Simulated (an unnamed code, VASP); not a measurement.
CsBr: VASP beside the unnamed code

```
Cs Br
1.0
     0.00000    3.31318    3.31318
     3.31318    0.00000    3.31318
     3.31318    3.31318    0.00000
Cs Br
1 1
Cartesian
  0.0000 0.0000 0.0000
  3.3132 3.3132 3.3132
```

The cell was built by a generator and needn't be a form met in nature.

Alike in both runs: task single point; functional PBEsol; k mesh 5 × 5 × 5; no spin polarisation.

|  | VASP | unnamed code |
| --- | --- | --- |
| version | VASP 6.6.1 | unnamed code |
| potentials or method | VASP PAW PBE potentials, release 64 (Cs_sv, Br) | PAW plane waves |
| plane-wave cutoff (eV) | 520 | 420 |
| occupations | fermi-dirac, width 0.1 eV | fermi-dirac |
| valence electrons in the cell | 16 | 16 |

|  | VASP | unnamed code | unnamed code less VASP |
| --- | --- | --- | --- |
| gap on the k mesh at the Fermi level (eV) | 4.42 | 4.43 | +0.013 |
| pressure (GPa) | 6.1 | 6.0 | -0.13 |

Caveats: the PAW data sets were made with another functional, which shifts forces and pressure a little (VASP); spin-orbit coupling is left out, which moves the levels of the heavy elements; an odd mesh through Γ misses points on the zone boundary, where band edges often lie. A hybrid or GW would open this gap; PBEsol tends to underestimate it.

Time and hardware:

|  | VASP | unnamed code |
| --- | --- | --- |
| wall time | not given | 1.1 s |
| run on | 1 core | 1 thread |
| processor | AMD EPYC 9R45 (Zen 5) | Arm Neoverse V1 |
| launch command | `mpirun -np 1 vasp_std > vasp.out` | `dft run input.yaml --threads 1 --pin off --max-ram 2560MiB --backend cpu --events-out ev --progress --plain --runs-dir out` |

Each time is that of a single run on a shared host, so it is rough. A run may also have computed things that aren't shown. The unnamed code was a development build. These times show the scale of the cost.
